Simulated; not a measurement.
## Energy ranking of Cd₅HgSe₆ structures

Level of theory: DFT PBE, scalar-relativistic, plane waves, PAW. Settings: cutoff 420 eV, Γ-centred meshes spaced at most about 0.3 Å⁻¹ (2π included), Gaussian smearing. No spin polarisation.

Formation energies are uncorrected and refer to the elements' standard structures at the same level. The references include crystalline Hg.

All energies are static (0 K, no zero-point motion). Larger cells and other orderings weren't all tried, so the list isn't exhaustive. These runs have no spin–orbit coupling, which can matter for Hg. Kohn–Sham gaps at this level usually fall short of measured ones. The missing spin–orbit coupling can work the other way here. The reference form of Se is held partly by dispersion forces, which this level lacks.

Invented guesses were relaxed alike, and ends that match in structure were merged. ΔE counts from the first row. Coordination counts Se atoms around Cd and Hg (those within 1.25 times the shortest such distance or 1.15 times the sum of covalent radii, 1.27 where that leaves under three). The ends were matched against large subsets of the Crystallography Open Database and the Materials Project, so a missing match doesn't prove that a structure is unreported.

| # | reached from | type and space group | atoms | Å³/atom | coordination | ΔE (meV/atom) | gap on mesh (eV) | in databases |
| --- | --- | --- | --- | --- | --- | --- | --- | --- |
| 1 | Cd and Hg ordered on zinc blende sites | P3m1 (No. 156) | 12 | 29.9 | Cd 4, Hg 4 | 0 | 0.09 | no match |
| 2 | Cd and Hg ordered on zinc blende sites | P-4m2 (No. 115) | 12 | 29.9 | Cd 4, Hg 4 | 1 | 0.20 | no match |
| 3 | Cd and Hg ordered on wurtzite sites | P3m1 (No. 156) | 12 | 29.9 | Cd 4, Hg 4 | 2 | 0.14 | no match |

The first two are tied within the noise. The first: Space group P3m1 (No. 156), trigonal, a = 4.390 Å, c = 21.489 Å. Cd on its first site has 4 Se at 2.68–2.69 Å; around Cd on its second site lie 4 Se at 2.68–2.69 Å; around Cd on its third site lie 4 Se at 2.68–2.69 Å; Hg is surrounded by 4 Se at 2.70–2.71 Å; Se on its first site has 4 Cd at 2.68–2.69 Å; 7 more sites not described. Its energy over the elements is −0.562 eV/atom. It lies below the elements, which doesn't yet make it stable against other compounds or structures. An observed structure of this formula, if there is one, may be missing.

```cif
data_structure
_symmetry_space_group_name_H-M 'P3m1'
_symmetry_Int_Tables_number 156
_cell_length_a 4.3900
_cell_length_b 4.3900
_cell_length_c 21.4888
_cell_angle_alpha 90.000
_cell_angle_beta 90.000
_cell_angle_gamma 120.000
_cell_volume 358.65
loop_
_atom_site_label
_atom_site_type_symbol
_atom_site_symmetry_multiplicity
_atom_site_Wyckoff_symbol
_atom_site_fract_x
_atom_site_fract_y
_atom_site_fract_z
_atom_site_occupancy
Cd1 Cd 1 a 0.00000 0.00000 0.99946 1
Cd2 Cd 1 b 0.33333 0.66667 0.83325 1
Cd3 Cd 1 c 0.66667 0.33333 0.66706 1
Cd4 Cd 1 a 0.00000 0.00000 0.50069 1
Cd5 Cd 1 c 0.66667 0.33333 0.16554 1
Hg1 Hg 1 b 0.33333 0.66667 0.33371 1
Se1 Se 1 b 0.33333 0.66667 0.95815 1
Se2 Se 1 c 0.66667 0.33333 0.79196 1
Se3 Se 1 a 0.00000 0.00000 0.62572 1
Se4 Se 1 b 0.33333 0.66667 0.45962 1
Se5 Se 1 c 0.66667 0.33333 0.29047 1
Se6 Se 1 a 0.00000 0.00000 0.12437 1
```

The second: Space group P-4m2 (No. 115), tetragonal, a = 4.392 Å, c = 18.586 Å. Cd on a site of symmetry 2mm is surrounded by 4 Se at 2.68 Å; around Cd on a second site of symmetry 2mm lie 4 Se at 2.68 Å; Hg has 4 Se at 2.71 Å; Se on its first site has 2 Cd at 2.68 Å and 2 Hg at 2.71 Å; 3 more sites not described. Counting Se atoms around Cd and Hg, the first and the second both have Cd 4, Hg 4. Cells relaxed within their symmetry can be saddle points.
